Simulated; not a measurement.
Start of a relaxation of TmSn4Br:

```cif
data_structure
_symmetry_space_group_name_H-M 'F-43m'
_symmetry_Int_Tables_number 216
_cell_length_a 8.6775
_cell_length_b 8.6775
_cell_length_c 8.6775
_cell_angle_alpha 90.000
_cell_angle_beta 90.000
_cell_angle_gamma 90.000
_cell_volume 653.40
loop_
_atom_site_label
_atom_site_type_symbol
_atom_site_symmetry_multiplicity
_atom_site_Wyckoff_symbol
_atom_site_fract_x
_atom_site_fract_y
_atom_site_fract_z
_atom_site_occupancy
Tm1 Tm 4 d 0.25000 0.25000 0.75000 1
Sn1 Sn 16 e 0.12579 0.37421 0.37421 1
Br1 Br 4 b 0.50000 0.00000 0.00000 1
```

Method: DFT PBE, scalar-relativistic, plane waves, PAW, and for the lanthanide a 4f-in-core norm-conserving potential. Cutoff 690 eV, Gaussian smearing, Γ-centred meshes. Cell and atoms relax first on a coarse mesh, the cell is then made exact in the group found at 0.06 to 0.08 Å, and last on a converged mesh; the steps can't lower the symmetry of their start. No spin polarisation.

A guess keeps its type if space group and coordination stay and the shape of the cell changes little (axis ratios within about 15 %, angles within 6°); the volume may change.

Question: Does this structure survive the relaxation?

Answer: It keeps its type. The symmetry stays F-43m (No. 216). The volume per atom grows by 2.3 %, from 27.2 to 27.9 Å³. The shortest distance goes from 3.05 Å (Sn–Sn) to 3.08 Å (Sn–Sn). Counting neighbours within 15 % of an atom's shortest distance, the start has Br 16, Sn 6, Tm 16 and the end Br 16, Sn 6, Tm 16.

Energies over the elements count from the elements' standard structures at the same level, with no fitted energy shifts. The references include grey tin and crystalline Br.

Question: At what energy does it end?

Answer: −0.16 eV/atom.

The last run used a 6×6×6 mesh for its 6-atom cell and Gaussian smearing of 0.10 eV. The reference form of Br is held partly by dispersion forces, which this level lacks. Symmetry constrained the relaxation, so the result can be a saddle point. Another cell of the same search, in P6/mmm, lies 103 meV/atom lower, so this cell isn't the stable form at this level.

The lanthanide is trivalent by construction, without f bands, f moments or other valences. The reference runs of the other elements, and any phases without the lanthanide, used 420 eV, which shifts energies against them by under 10 meV/atom. The lanthanide's reference is the lowest of its hcp, dhcp and fcc cells.

Cost: 3 of the runs behind this (PBE cell relaxation; inputs of 6 atoms) took 12 to 57 s of wall time each, on one thread of AMD EPYC 9R45 (Zen 5). Launch command: `dft run input.yaml --threads 1 --pin off --max-ram 2816MiB --backend cpu --events-out ev --progress --plain --runs-dir out`. The hosts were shared, so the times are rough. The program was a development build.
